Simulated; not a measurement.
## LuBRh3: F interstitial

Computed with a plane-wave PAW code (scalar-relativistic, PAW set soft_2): PBE, no spin polarisation, 420 eV cutoff, k-mesh 4×4×4 shifted by half a step.

The relaxed host crystal (no gap at this level of theory):

```yaml
crystal:
  lattice:
    - [4.17238, 0.00000, 0.00000]
    - [0.00000, 4.17238, 0.00000]
    - [0.00000, 0.00000, 4.17238]
  atoms:
    - { symbol: Lu, position: [0.00000, 0.00000, 0.00000] }
    - { symbol: Rh, position: [0.00000, 0.50000, 0.50000] }
    - { symbol: Rh, position: [0.50000, 0.00000, 0.50000] }
    - { symbol: Rh, position: [0.50000, 0.50000, 0.00000] }
    - { symbol: B, position: [0.50000, 0.50000, 0.50000] }
```

Supercell of 20 atoms, rows of the matrix [[-1,1,1],[1,-1,1],[1,1,-1]] times the cell vectors; F interstitial at (0.250, 0.250, 0.250) in fractions of the cell above. Atoms are relaxed at the host's cell, from a start shaken by 0.05 Å near the defect.

Nearest atoms to the added F: relaxed Lu 1.98 Å, Rh 2.22 Å, Rh 2.22 Å, Rh 2.22 Å, B 2.45 Å.

```csv
charge,gap of the cell on the mesh (eV)
0,0.00
```

Formation energy of the neutral defect: 1.57 eV, taking atoms from and to the elements' standard states (no corrections for gases), so it belongs to those chemical potentials alone.

Caveats: small supercell, so energies and levels can be off by tenths of an eV; one random start near the defect, so other minima are possible.

Wall-clock times, where recorded: PBE single point (20 atoms), 3.8 s; PBE cell relaxation (5 atoms), 5.8 s; PBE relaxation (21 atoms), 10 min. They ran on 8 threads of Arm Neoverse V1. Launch command: `dft run input.yaml --threads 8 --pin off --max-ram 14336MiB --backend cpu --events-out ev --progress --plain --runs-dir out`. This isn't a like-for-like benchmark. The machines were shared, and the program was a development build.
